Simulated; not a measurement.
The calculation used DFT PBE, scalar-relativistic, plane waves, PAW. Settings: cutoff 420 eV, Γ-centred meshes spaced at most about 0.3 Å⁻¹, and about 0.25 Å⁻¹ or finer for metals (2π included), Gaussian smearing. No spin polarisation.

These are static total energies at zero pressure.

Two forms of ZrTi₃Ge₈ were relaxed alike.

A.

Space group Amm2 (No. 38). a = 7.475 Å, b = 3.735 Å, c = 14.560 Å, α = 90.00°, β = 90.00°, γ = 90.00°
```tsv
atom	site	symmetry	x	y	z
Zr	2b	mm2	0.5000	0.5000	0.3959
Ti	4c	.m.	0.2489	0.0000	0.1046
Ti	2a	mm2	0.0000	0.5000	0.3927
Ge	4c	.m.	0.2477	0.5000	0.2471
Ge	2a	mm2	0.0000	0.0000	0.2501
Ge	2b	mm2	0.5000	0.0000	0.2455
Ge	4c	.m.	0.2405	0.0000	0.4408
Ge	2a	mm2	0.0000	0.5000	0.0670
Ge	2b	mm2	0.5000	0.5000	0.0637
```

B.

Space group C222 (No. 21). a = 5.119 Å, b = 8.956 Å, c = 8.763 Å, α = 90.00°, β = 90.00°, γ = 90.00°
```tsv
atom	site	symmetry	x	y	z
Zr	2a	222	0.0000	0.0000	0.0000
Ti	2c	222	0.5000	0.0000	0.5000
Ti	4k	..2	0.2500	0.2500	0.2512
Ge	4i	..2	0.0000	0.0000	0.6631
Ge	4j	..2	0.5000	0.0000	0.1725
Ge	4k	..2	0.2500	0.2500	0.5801
Ge	4k	..2	0.7500	0.2500	0.0876
```

Problem. Which is lower in energy, and by how much?

Solution. A is lower, by 14 meV/atom. A has space group Amm2 (No. 38), 16.9 Å³/atom and no gap on its mesh; B has space group C222 (No. 21), 16.7 Å³/atom and no gap. Counting Ge atoms around Ti and Zr (those within 1.25 times the shortest such distance or 1.15 times the sum of covalent radii, 1.27 where that leaves under three; a plus sign parts nearer from farther groups; a slash parts the counts of unlike sites), A has Zr 10, Ti 10/8+2 and B has Zr 4+6, Ti 10. A holds Ge–Ge nets (shortest 2.57 Å); in B the shortest Ge–Ge distance is 2.68 Å, near bonding range too. Both come from invented guesses. Shaken at random and relaxed again, A came back. Shaken at random and relaxed again, B came back.

The k mesh leaves some 4 meV/atom of noise in the energy of each metallic cell.
